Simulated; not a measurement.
## Equation of state of iron, simple cubic

Level of theory: DFT, PBEsol, plane waves (420 eV) with PAW, scalar-relativistic. The PAW files were generated under PBE, with cores re-solved for the functional.

The cell is scaled uniformly from the relaxed one, with fractional coordinates and shape fixed. Energies are extrapolated to zero smearing, pressures are those at the given smearing. Magnetic state: spin not included. It is not the lowest magnetic state of this structure.

```csv
V (Å³/atom),E − E₀ (meV/atom),P (GPa)
9.847,140.2,39.30
10.294,55.8,23.22
10.742,11.8,10.34
11.189,0.1,-0.01
11.637,14.4,-8.32
12.085,49.5,-14.98
12.532,101.5,-20.32
```

Problem. Fit a third-order Birch-Murnaghan equation.

Solution. V₀ = 11.15 Å³/atom, B₀ = 235 GPa, B₀′ = 4.5.

Cost: 7 timed runs behind this (PBEsol equation of state) took 1.2 to 2 s of wall time each (median 1.4 s), on 2 threads of Intel Xeon Platinum 8175M (Skylake/Cascade Lake). The hosts were shared, and the program was a development build.
